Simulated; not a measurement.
SrTe in the rocksalt structure, relaxed with r2SCAN. It is cubic, Fm-3m (No. 225); conventional cell a = 6.706 Å, 37.69 Å³ an atom. Around Sr lie 6 Te at 3.35 Å; around Te lie 6 Sr at 3.35 Å.

The axes x, y and z are those of this cell:
```xyz
2
Lattice="0.0000 3.3528 3.3528 3.3528 0.0000 3.3528 3.3528 3.3528 0.0000" Properties=species:S:1:pos:R:3 pbc="T T T"
Sr    0.0000    0.0000    0.0000
Te    3.3528    3.3528    3.3528
```

Unstrained: With PBE the valence top lies at Γ and the conduction bottom at X, 1.769 eV higher; the smallest vertical gap, at X, is 2.491 eV. The r2SCAN gap is indirect, 2.170 eV (Γ to X), below the direct gap of 2.908 eV at X. The HSE06 gap is indirect, 2.492 eV (Γ to X), below the direct gap of 3.295 eV at X. Meshes: PBE 6×6×6, r2SCAN 6×6×6, HSE06 4×4×4. Strains are changes of length per length. After each strain the atoms were relaxed again with r2SCAN within the symmetry that the strain leaves, so tilts or polar shifts that break it weren't tested; points keep the names that they have in the unstrained zone. (Simulation; spin polarisation is off.)

Task: One strain changed the r2SCAN stress by xx +6.42, yy +6.42, zz +0.03 GPa (compression positive) and the gap by -0.284 eV (PBE), -0.289 eV (r2SCAN), -0.293 eV (HSE06). Which kind of strain was it, and roughly how large?

Result: Epitaxial -5.04 % in the xy plane, free normal strain +1.36 %. The pattern of the stress gives the kind; the size needs the stiffness, so it is an estimate.

Task: Apply uniaxial -1.3 % along x, other directions held. How far does the gap move, against the unstrained cell?

Result: PBE: the gap goes from 1.769 to 1.725 eV (-0.044 eV); with r2SCAN the top three valence levels at Γ, degenerate before, become 1+2 from the top over 15 meV. r2SCAN: the gap goes from 2.170 to 2.124 eV (-0.046 eV). HSE06: the gap goes from 2.492 to 2.448 eV (-0.044 eV). The r2SCAN energy rises by 1.8 meV an atom.

Spin-orbit coupling is left out, which matters wherever the heavy atoms make up the band edges.

The meshes of the hybrids are coarse, so their gaps aren't converged to the digits shown.

The splittings at Γ are without spin-orbit coupling, which regroups them where it is of like size or larger.

Wall-clock times with 2 atoms in the input: PBE single point (3 runs), 1.1 to 4.9 s each; r2SCAN single point (3 runs), 2.9 to 11 s each; HSE06 single point (3 runs), 28 to 99 s each. They ran on 2 to 4 threads of Arm Neoverse V1 (where recorded). Launch command of the longest: `dft run input.yaml --threads 4 --pin off --max-ram 3686MiB --backend cpu --events-out ev --progress --plain --runs-dir out`. This isn't a like-for-like benchmark. Some hosts were shared, so the times are rough. The program was a development build.
